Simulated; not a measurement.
## Charge transition levels of Ge started on a F site in rocksalt LiF

Supercell of 64 atoms (a = 8.015 Å, b = 8.015 Å, c = 8.015 Å, α = 90.00°, β = 90.00°, γ = 90.00°), the single k point (¼, ¼, ¼) without its symmetry partners, the program with PAW and plane waves, without spin–orbit coupling. Each charge state was relaxed with PBEsol; other functionals are single points on PBEsol atoms; where several starts ran, each row takes the lowest. The valence top and gap of the host come from its small cell on a dense mesh, with the band extrema sought between the mesh points, lined up by the mean potential. Energies hold the monopole and alignment terms (assumed dielectric constant 9.0) and put the Fermi level at the host's valence top.

PBEsol (host gap 9.05 eV):

```
charge  energy less that of q = +1 (eV)  moment (μB)  nearest atoms to the placed atom or the middle of the vacant sites (Å)
    +1                            0.000  0 (no spin)                    Li 2.33, Li 2.33, Li 2.33, Li 2.33, Li 2.33, Li 2.33
     0                            4.556          3.0                    Li 2.28, Li 2.28, Li 2.28, Li 2.28, Li 2.28, Li 2.28
    −1                           11.499          2.0                    Li 2.25, Li 2.26, Li 2.26, Li 2.28, Li 2.28, Li 2.32
    −2                           19.332          1.0                    Li 2.23, Li 2.25, Li 2.27, Li 2.27, Li 2.30, Li 2.33
    −3                           27.468  0 (no spin)                    Li 2.22, Li 2.25, Li 2.27, Li 2.28, Li 2.29, Li 2.32
```

(1) Where do the PBEsol transition levels lie? A level (q/q′) is [E(q′) − E(q)]/(q − q′).

HSE06 (host gap 11.54 eV):

| charge | energy less that of q = +1 (eV) | moment (μB) | nearest atoms to the placed atom or the middle of the vacant sites (Å) |
| --- | --- | --- | --- |
| +1 | 0.000 | 0 (no spin) | Li 2.33, Li 2.33, Li 2.33, Li 2.33, Li 2.33, Li 2.33 |
| 0 | 5.805 | 3.0 | Li 2.28, Li 2.28, Li 2.28, Li 2.28, Li 2.28, Li 2.28 |
| −1 | 14.389 | 2.0 | Li 2.25, Li 2.26, Li 2.26, Li 2.28, Li 2.28, Li 2.32 |
| −2 | 23.898 | 1.0 | Li 2.23, Li 2.25, Li 2.27, Li 2.27, Li 2.30, Li 2.33 |
| −3 | 33.708 | 0 (no spin) | Li 2.22, Li 2.25, Li 2.27, Li 2.28, Li 2.29, Li 2.32 |

(2) Where do the HSE06 transition levels lie? A level (q/q′) is [E(q′) − E(q)]/(q − q′).

r²SCAN (host gap 10.20 eV):

| charge | energy less that of q = 0 (eV) | moment (μB) | nearest atoms to the placed atom or the middle of the vacant sites (Å) |
| --- | --- | --- | --- |
| 0 | 0.000 | 3.0 | Li 2.28, Li 2.28, Li 2.28, Li 2.28, Li 2.28, Li 2.28 |
| −1 | 7.549 | 2.0 | Li 2.25, Li 2.26, Li 2.26, Li 2.28, Li 2.28, Li 2.32 |
| −2 | 16.078 | 1.0 | Li 2.23, Li 2.25, Li 2.27, Li 2.27, Li 2.30, Li 2.33 |
| −3 | 24.948 | 0 (no spin) | Li 2.22, Li 2.25, Li 2.27, Li 2.28, Li 2.29, Li 2.32 |

(3) Where do the r²SCAN transition levels lie? A level (q/q′) is [E(q′) − E(q)]/(q − q′).

(4) By HSE06 the formation energies against the elements at the valence top are 6.85 eV (q = +1), 12.66 eV (q = 0), 21.23 eV (q = −1), 30.75 eV (q = −2), 40.56 eV (q = −3). Which of these states is stable with the Fermi level 8.65 eV above the valence top?

## Answers

(1) Among the charges computed, from the valence top: (+1/0) at 4.56 eV; (0/−1) at 6.94 eV; (−1/−2) at 7.83 eV; (−2/−3) at 8.14 eV.

(2) Among the charges computed, from the valence top: (+1/0) at 5.80 eV; (0/−1) at 8.58 eV; (−1/−2) at 9.51 eV; (−2/−3) at 9.81 eV.

(3) Among the charges computed, from the valence top: (0/−1) at 7.55 eV; (−1/−2) at 8.53 eV; (−2/−3) at 8.87 eV.

(4) E(q) + q·E_F gives 15.50 eV (q = +1), 12.66 eV (q = 0), 12.58 eV (q = −1), 13.45 eV (q = −2), 14.61 eV (q = −3), so q = −1.

The moments of 3, 2 and 1 μB from neutral to q = −2 follow the filling of a Ge 4p shell past half-occupation, with q = −3 corresponding formally to closed-shell Ge⁴⁻. The neutral centre is thus a half-filled p³ ion, and the next electron must pair, losing exchange energy and adding repulsion. This helps explain the wide neutral window, but its width is probably exaggerated: p² Ge at q = +1 should favour a triplet, which would lower that state's energy and raise (+1/0). The acceptor levels lie high in the gap with all three functionals, as expected for a weakly electronegative atom replacing fluorine, and their order leaves each intermediate charge a stability range. At the Fermi level asked about, however, q = −1 beats neutral by too little to be a firm assignment. The HSE06 gap is still below experiment for LiF, probably because its exact exchange is too small for so weakly screening a host, so the distances to the conduction band are uncertain. Nothing here shows that Ge prefers the anion site to a cation or interstitial site.

Timing: 32 timed runs behind this took 0.3 s to 2.1 min of wall time each (median 5.8 s), on 2 to 8 threads of Arm Neoverse V2 (where recorded), plus one NVIDIA GB200 or GB300 GPU for 12 of the runs. For example: PBEsol single point (6 runs), 0.3 to 11 s each on 7 to 8 threads, plus one NVIDIA GB300 GPU for one of the runs; r2SCAN single point (10 runs), 0.4 to 17 s each on 2 to 8 threads, plus one NVIDIA GB200 or GB300 GPU for 4 of the runs; PBEsol relaxation (4 runs, 64 atoms), 5.2 to 46 s each on 7 to 8 threads, plus one NVIDIA GB200 GPU for 2 of the runs; HSE06 single point (11 runs), 4.6 s to 2.1 min each on 2 to 8 threads, plus one NVIDIA GB200 or GB300 GPU for 4 of the runs. Each time covers all that its run computed. Some machines were shared, and the program was a development build.
